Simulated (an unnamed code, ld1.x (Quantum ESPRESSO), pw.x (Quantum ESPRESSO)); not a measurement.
W: does the ultrasoft potential hold in the solid?

| Item | Value |
| --- | --- |
| Element | W (Z = 74) |
| Generator | ld1.x (Quantum ESPRESSO) 7.5 |
| Type | ultrasoft |
| Functional | LDA (PW92) |
| Relativity | scalar-relativistic |
| Frozen core | [Kr] 4d10 4f14 |
| Valence charge | 14 |
| Reference configuration | 5s2 5p6 5d4 6s2 6p0 |
| Partial waves | 5s (bound): rcut 1.35, rcutus 1.65 bohr; 6s (bound): rcut 1.35, rcutus 1.65 bohr; 5p (bound): rcut 2.30, rcutus 2.50 bohr; 6p (bound, empty): rcut 2.30, rcutus 2.50 bohr; 5d (bound): rcut 1.45, rcutus 1.90 bohr; 5d channel at 1.3 Ry: rcut 1.45, rcutus 1.90 bohr |
| Local potential | all-electron potential smoothed inside 1.90 bohr (lloc = -1) |
| Core correction | none |
| Augmentation charge | PSQ, radius 1.10 bohr |

Crystal test: bcc W in pw.x 7.5, no spin, 15³ k-points, Fermi–Dirac smearing 0.01 Ry, cutoffs 50/480 Ry. The lattice is a test structure that the element need not adopt, and mesh and smearing are coarse.

pw.x input:

```
&control
  calculation='scf', prefix='x', pseudo_dir='./', outdir='./tmp', tstress=.true., disk_io='low'
/
&system
  ibrav=0, nat=1, ntyp=1, ecutwfc=50, ecutrho=480, nbnd=15,
  occupations='smearing', smearing='fd', degauss=0.01
/
&electrons
  conv_thr=1e-09, mixing_beta=0.4, electron_maxstep=70
/
ATOMIC_SPECIES
W 1.0 W.UPF
CELL_PARAMETERS angstrom
  -1.56832228 1.56832228 1.56832228
  1.56832228 -1.56832228 1.56832228
  1.56832228 1.56832228 -1.56832228
ATOMIC_POSITIONS crystal
W 0.0000 0.0000 0.0000
K_POINTS automatic
15 15 15 0 0 0
```

```bash
pw.x < W.scf.in > W.scf.out
```

Question: How does the run end?

Answer: Failed (cdiaghg: S matrix not positive definite). The atomic test gives a lowest overlap eigenvalue of -0.09 in the s channel. The ghost test of this file was not conclusive. Its overlap operator is not positive definite. Atomic configuration tests: test run stopped at test 5 of 9 (negative rho). The log shows:

```
Message from routine setup:
     using ibrav=0 with symmetry is DISCOURAGED, use correct ibrav instead
     lattice parameter (alat)  =       5.1333  a.u.
     unit-cell volume          =     104.1268 (a.u.)^3
     number of electrons       =        14.00
     number of Kohn-Sham states=           15
     kinetic-energy cutoff     =      50.0000  Ry
     charge density cutoff     =     480.0000  Ry
     scf convergence threshold =      1.0E-09
     Exchange-correlation= PW
     number of k points=   120  Fermi-Dirac smearing, width (Ry)=  0.0100
     iteration #  1     ecut=    50.00 Ry     beta= 0.40
     Error in routine cdiaghg (54):
     S matrix not positive definite
```
